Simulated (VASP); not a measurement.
# Si: ion-clamped dielectric tensor

Si, Fd-3m (no. 227), 2 atoms in the cell. PBEsol, ion-clamped dielectric tensor and Born charges; PAW potentials Si (PBE set).

Geometry: relaxed with this functional.

## Input

INCAR:
```
SYSTEM = Si
PREC = Accurate
ENCUT = 390
EDIFF = 1E-8
ISMEAR = 0
SIGMA = 0.02
LREAL = .FALSE.
LASPH = .TRUE.
ALGO = Normal
NELM = 120
LWAVE = .FALSE.
LCHARG = .FALSE.
GGA = PS
LEPSILON = .TRUE.
KPAR = 2
```

KPOINTS:
```
Automatic mesh
0
Gamma
  16 16 16
  0 0 0
```

POSCAR:
```
Si
1.0
    0.0000000000      2.7178020261      2.7178020261
    2.7178020261      0.0000000000      2.7178020261
    2.7178020261      2.7178020261      0.0000000000
Si
2
Direct
    0.5000000000      0.5000000000      0.5000000000
    0.7500000000      0.7500000000      0.7500000000
```

Commands:
```
cat potpaw_PBE.64/Si/POTCAR > POTCAR
mpirun -np 2 vasp_std > vasp.out
```

## Result

- Ion-clamped dielectric constant, mean: 13.35
- Refractive index at zero frequency, mean: 3.65

Ion-clamped dielectric tensor:

|  | x | y | z |
|---|---|---|---|
| x | 13.35 | -0.00 | 0.00 |
| y | 0.00 | 13.35 | 0.00 |
| z | -0.00 | 0.00 | 13.35 |

Born effective charges (e):

| atom | xx | yy | zz | largest off-diagonal |
|---|---|---|---|---|
| Si1 | -0.00 | -0.00 | -0.00 | 0.00 |
| Si2 | 0.00 | 0.00 | 0.00 | 0.00 |

Limits: the cell was relaxed beforehand at a higher cutoff and on a dense mesh; whether these settings would do for relaxing it wasn't tried.

VASP 6.6.1 took 104 s on 2 cores (Intel Xeon 6975P-C (Granite Rapids)), a shared host.
